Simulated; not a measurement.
An ordered 8-atom cell of La3ScN4 on the wurtzite lattice (Pm): a relaxation of cell and atoms (PBE). The starting cell was estimated from covalent radii.

```yaml
crystal:
  lattice:
    - [6.7166947926, 0.0, 0.0]
    - [0.0, 4.1131015264, 0.0]
    - [0.0, 0.0, 7.1241008205]
  atoms:
    - { symbol: Sc, position: [0.0, 0.0, 0.6666666667] }
    - { symbol: La, position: [0.0, 0.5, 0.1666666667] }
    - { symbol: La, position: [0.5, 0.5, 0.8333333333] }
    - { symbol: La, position: [0.5, 0.0, 0.3333333333] }
    - { symbol: "N", position: [0.625, 0.0, 0.6666666667] }
    - { symbol: "N", position: [0.625, 0.5, 0.1666666667] }
    - { symbol: "N", position: [0.125, 0.5, 0.8333333333] }
    - { symbol: "N", position: [0.125, 0.0, 0.3333333333] }
kpoints:
  mp_grid: { grid: [4, 6, 4] }
hamiltonian:
  xc: pbe
scf:
  occupations: { method: fermi_dirac, width: 0.02 }
relax:
  f_tol: 0.005
  cell: {}
```

In the abridged output below, numbers in square brackets stand for lines, or ends of lines, that were taken out.
```
Pseudopotential: Sc, paw, valence charge 11, recommended cutoff 420 eV (normal)
Pseudopotential: La, paw, valence charge 11, recommended cutoff 420 eV (normal)
Pseudopotential: N, paw, valence charge 5, recommended cutoff 420 eV (normal)
Functional definition: PBE
Crystal: 8 atoms, lattice volume = 196.814 Å³
Basis set: ecut = 420 eV, 3845 PW (Γ)
Bands: 40, of which v1, the nominal top of the filled ones, is band 32 counted from 1 (31 counted from 0)
Symmetry: 2 space group operations
Space group: Pm (ITA 6)
k-points: 40 of 96 (time reversal used)
relax step 1: F+E_penalty+E_count = -22430.35193914 eV  max|allowed force component| = 1.089e0 eV/Å  Δτ_max = 0.0000 Å  P = -12.075 GPa  Ω = 196.814 Å³
--- Relaxed structure (10 steps of the walk, 10 accepted, 2 SCFs on fresh bases) ---
[1]
```

**Question.** Give the withheld lines. They hold the relaxed structure.

**Answer.**
```
[1]
  F+E_penalty+E_count = -22432.79606527 eV   max|allowed force component| = 2.005e-3 eV/Å
  cell:  # Å, volume = 159.5774 Å³
    - [5.764226, 0.000000, 0.011955]
    - [0.000000, 3.971640, 0.000000]
    - [0.012680, 0.000000, 6.970473]
  atoms:
    - { symbol: Sc, position: [0.010313, 0.000000, 0.661928] }
    - { symbol: La, position: [0.019152, 0.500000, 0.165757] }
    - { symbol: La, position: [0.528723, 0.500000, 0.825820] }
    - { symbol: La, position: [0.520455, 0.000000, 0.347498] }
    - { symbol: N, position: [0.650381, 0.000000, 0.669199] }
    - { symbol: N, position: [0.597162, 0.500000, 0.167439] }
    - { symbol: N, position: [0.090231, 0.500000, 0.803614] }
    - { symbol: N, position: [0.083584, 0.000000, 0.358745] }
```
The trailing digits, and the zero of the energies, depend on the potentials and thresholds.

The walk took 10 steps, besides SCFs solved again on a fresh basis, and changed the volume by -18.9 %. The last SCF, on a fresh basis, lies 306 meV an atom below the first. At the end: the symmetry is Pm (No. 6, monoclinic); conventional cell a = 5.764 Å, b = 3.972 Å, c = 6.970 Å, β = 90.2°, 19.95 Å³ an atom. Sc is surrounded by 4 N at 2.08–2.27 Å; La is surrounded by 4 N at 2.43–2.56 Å; La is surrounded by 4 N at 2.37–2.53 Å; La is surrounded by 4 N at 2.37–2.52 Å; N is surrounded by 1 Sc at 2.08 Å and 3 La at 2.37 Å; N is surrounded by 4 La at 2.39–2.43 Å; N is surrounded by 2 Sc at 2.27 Å and 2 La at 2.53–2.56 Å; N is surrounded by 1 Sc at 2.15 Å and 3 La at 2.43–2.52 Å.

Run as `dft run input.yaml --threads 4 --pin off --max-ram 6451MiB --backend cpu --events-out ev --progress --plain --runs-dir out`.

**Question.** It ran on 4 threads of AMD EPYC 9R45 96-Core Processor (Zen 5), with other jobs on the host. About how long did it take, and how much host memory at the peak?

**Answer.** About 34 s, with a peak of 0.7 GiB.

The cell comes from a prototype generator: it can be a known phase or a hypothetical one. Spin polarisation is off.
